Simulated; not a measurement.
Crystal: TiMo.

```
Ti Mo
1.0
     3.16491    0.00000    0.00000
     0.00000    3.16491    0.00000
     0.00000    0.00000    3.16491
Ti Mo
1 1
Direct
  0.50000 0.50000 0.50000
  0.00000 0.00000 0.00000
```

The cell was built by a generator and needn't be a form met in nature.

```yaml
Program: an electronic-structure code
Task: single point
Functional: PBE
Potentials_or_basis: built-in PAW
Cutoff: "420 eV (not typed: the program's choice for these potentials)"
k_mesh: 8 × 8 × 8
Occupations: fermi-dirac, width 0.05 eV
Spin: no spin polarisation
```

On this cell: pressure -0.1 GPa; largest force zero by symmetry; band gap on the k mesh none (metal or under the smearing width).

The same run follows on a disturbed copy (atoms moved at random, drawn with an rms of 0.05 Å):

```
Ti Mo
1.0
     3.16491    0.00000    0.00000
     0.00000    3.16491    0.00000
     0.00000    0.00000    3.16491
Ti Mo
1 1
Cartesian
  1.5725 1.5933 1.5659
  -0.0276 -0.0126 -0.0128
```

What changes?

The energy (extrapolated to zero smearing) moves by +1.6 meV/atom; pressure -0.1 GPa; largest force 0.210 eV/Å; band gap on the k mesh none (metal or under the smearing width).

Forces in eV/Å, atoms in the order of the input:
```
Ti  -0.125 -0.166  0.027
Mo   0.125  0.166 -0.027
```

Of two timed runs behind this (PBE single point; inputs of 2 atoms), the shorter took 0.91 s of wall time and the longer 6.8 s, on one thread of Intel Xeon at 2.3 GHz. Launch command: `dft run input.yaml --threads 1 --pin off --max-ram 3584MiB --backend cpu --events-out ev --progress --plain --runs-dir out`. The hosts were shared with other jobs. The program was a development build.
